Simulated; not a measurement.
## Mn started on a Si site in β-Si3N4, 42 atoms, charge −2 (first site at 0.232, 0.406, 0.417 in fractions of the cell)

All numbers come from an electronic-structure code (PAW, plane waves, no spin–orbit coupling) at the single k point (¼, ¼, ¼) without its symmetry partners. The atoms were relaxed with PBEsol in a fixed cell; other functionals are single points on those atoms unless said otherwise. The valence top and gap of the host come from its small cell on a dense mesh, with the band extrema sought between the mesh points, lined up by the mean potential, PBEsol gap 4.19 eV, HSE06 gap 5.76 eV, r²SCAN gap 4.98 eV. The charge correction uses an assumed dielectric constant of 8.

Cell: a = 7.625 Å, b = 7.625 Å, c = 8.731 Å, α = 90.00°, β = 90.00°, γ = 120.00°.

Nearest atoms after relaxation, from the placed atom (for vacancies from the middle of the vacant sites): N at 1.93 Å, N at 1.93 Å, N at 1.94 Å, N at 1.95 Å, Si at 2.92 Å, Si at 2.92 Å, Si at 3.00 Å, Si at 3.03 Å.

Chemical potentials μ are those of reference phases of the elements at zero temperature by the same functional (the usual solids, diamond for C, grey Sn, and the molecules H2, N2, O2, F2, Cl2, Br2 and S8).

| functional | E(defect) − E(host) − Σ nμ + q·E_VBM (eV) | monopole (eV) | alignment (eV) | formation energy at E_F = VBM (eV) | moment (μB) | wall time, shared host |
| --- | --- | --- | --- | --- | --- | --- |
| PBEsol | 7.58 | 1.33 | -0.21 | 8.70 | 5.0 | 19 s on NVIDIA H100 (relaxation) |
| HSE06 | 7.27 | 1.33 | -0.17 | 8.43 | 5.0 | 17 s on NVIDIA H100 |
| r²SCAN | 6.94 | 1.33 | -0.17 | 8.10 | 5.0 | 7.4 s on NVIDIA H100 |

HSE06 one-electron levels near the gap (the ten most localised at most), from the host's valence top, not corrected for the charge's images:

| level (eV) | spin | filling | atoms sharing it | element of the atom with most weight |
| --- | --- | --- | --- | --- |
| -0.28 | down | 1.00 | 12.7 | spread |
| -0.17 | down | 1.00 | 4.7 | N |
| 0.08 | up | 1.00 | 3.4 | Mn |
| 0.54 | up | 1.00 | 4.0 | Mn |
| 1.30 | up | 1.00 | 3.6 | Mn |
| 1.44 | up | 1.00 | 3.3 | Mn |
| 1.69 | up | 1.00 | 3.5 | Mn |

r²SCAN one-electron levels near the gap (the ten most localised at most), from the host's valence top, not corrected for the charge's images:

```
level (eV)  spin  filling  atoms sharing it  element of the atom with most weight
     -0.28  down     1.00              13.1                                spread
     -0.16  down     1.00               4.8                                     N
      0.62    up     1.00               2.1                                    Mn
      1.02    up     1.00               2.5                                    Mn
      1.70    up     1.00               2.8                                    Mn
      1.88    up     1.00               2.6                                    Mn
      2.12    up     1.00               2.8                                    Mn
      5.07  down     0.00               3.8                                    Mn
      5.19  down     0.00               4.3                                    Mn
```

All elements are taken at their own reference at once; growth conditions shift these energies, within the limits that competing phases set.

One k point and a cell of this size can leave errors of several tenths of an eV in such numbers.
